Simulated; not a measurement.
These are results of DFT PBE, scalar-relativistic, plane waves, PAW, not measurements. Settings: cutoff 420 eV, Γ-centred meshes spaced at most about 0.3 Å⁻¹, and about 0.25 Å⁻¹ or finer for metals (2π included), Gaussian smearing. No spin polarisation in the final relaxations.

Temperature and zero-point effects are left out. All come from trial cells, and lower structures may exist.

Question: Order these relaxed structures of Mo2WS6 by energy, lowest first, with the energy over the lowest of them.
A.

```
Mo W S
1.0
     5.61657    0.00000    0.00000
     2.80456    4.88796    0.00000
     1.79733    0.03319    7.22362
Mo W S
2 1 6
Direct
  0.78448 0.38778 0.99662
  0.17214 0.61225 0.99664
  0.55044 0.00008 0.99602
  0.41483 0.68342 0.21344
  0.09984 0.31331 0.21344
  0.77898 0.99845 0.21375
  0.90551 0.67050 0.76913
  0.57421 0.33294 0.76914
  0.21956 0.00128 0.83182
```

B.

```
Mo W S
1.0
     3.18604    0.00000    0.00000
    -1.59302    2.75919    0.00000
     0.00000    0.00000   23.34251
Mo W S
2 1 6
Direct
  0.00000 0.00000 0.66634
  0.00000 0.00000 0.33366
  0.00000 0.00000 0.00000
  0.33333 0.66667 0.73326
  0.33333 0.66667 0.06733
  0.33333 0.66667 0.40059
  0.33333 0.66667 0.93267
  0.33333 0.66667 0.26674
  0.33333 0.66667 0.59941
```

C.

```
Mo W S
1.0
     2.79263   -4.91034    0.00000
     2.79263    4.91034    0.00000
    -1.71247    0.00000    7.13341
Mo W S
2 1 6
Cartesian
  2.7926 2.9945 0.0000
  2.7926 -2.9945 0.0000
  2.7926 0.0000 0.0000
  3.7603 1.5903 1.6060
  3.7603 -1.5903 1.6060
  0.8887 0.0000 1.4082
  0.1125 1.5903 5.5274
  0.1125 -1.5903 5.5274
  2.9841 0.0000 5.7252
```

Answer: B (0 meV/atom), A (182 meV/atom), C (219 meV/atom). Forms: B P-6m2; A P1; C C2/m. Counting S atoms around Mo and W (those within 1.25 times the shortest such distance or 1.15 times the sum of covalent radii, 1.27 where that leaves under three): B has Mo 6, W 6; A has Mo 6, W 6; C has Mo 6, W 6.

No dispersion correction is applied, so the spacing and binding between layers, chains or molecules are poorly described (P-6m2, P1, C2/m), and this can change margins and order among such cells. Spin–orbit coupling, which can matter for W, is left out. Cells relaxed within their symmetry can be saddle points. The P1 cell of Mo2WS6 came from shaking the C2/m one. Some types were kept out of the candidates beforehand, so the set may lack a known form.

Timing: 3 of the runs behind this (PBE cell relaxation; inputs of 9 atoms) took 62 s to 2.5 min of wall time each, on 4 threads of Arm Neoverse N1 or Arm Neoverse V2. Launch command: `dft run input.yaml --threads 4 --pin off --max-ram 8192MiB --backend cpu --events-out ev --progress --plain --runs-dir out`. The hosts were shared with other jobs. The program was a development build.
